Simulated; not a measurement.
GePd:

```
Ge Pd
1.0
     3.17167    0.00000    0.00000
     0.00000    3.17167    0.00000
     0.00000    0.00000    3.17167
Ge Pd
1 1
Cartesian
  0.0000 0.0000 0.0000
  1.5858 1.5858 1.5858
```

The cell was built by a generator and needn't be a form met in nature.

Base run:

| Property | Result |
| --- | --- |
| Program | unnamed code |
| Functional | PBE |
| Potentials or basis | built-in PAW |
| Cutoff | 420 eV |
| Density cutoff | 1680 eV |
| k mesh | 8 × 8 × 8 |
| Occupations | fermi-dirac, width 0.05 eV |
| Spin | no spin polarisation |
| Hubbard terms | Pd d U = 6 eV |

Its results: band gap on the k mesh none (metal or under the smearing width); pressure 2.7 GPa.

The run is repeated on the same cell with these changes: hubbard terms from Pd d U = 6 eV to Pd d U = 2 eV. What comes out?

Band gap on the k mesh none (metal or under the smearing width); pressure 0.8 GPa.

Caveats: U without spin polarisation on a metal has little footing; the U is typed as a test and isn't derived for this compound.

Not every run made on this cell is shown here.

Of two timed runs behind this (PBE+U single point; inputs of 2 atoms), the shorter needed 1.2 s of wall time and the longer 1.3 s, on 2 threads of Arm Neoverse V2. The hosts were shared, so the times are rough. The program was a development build.
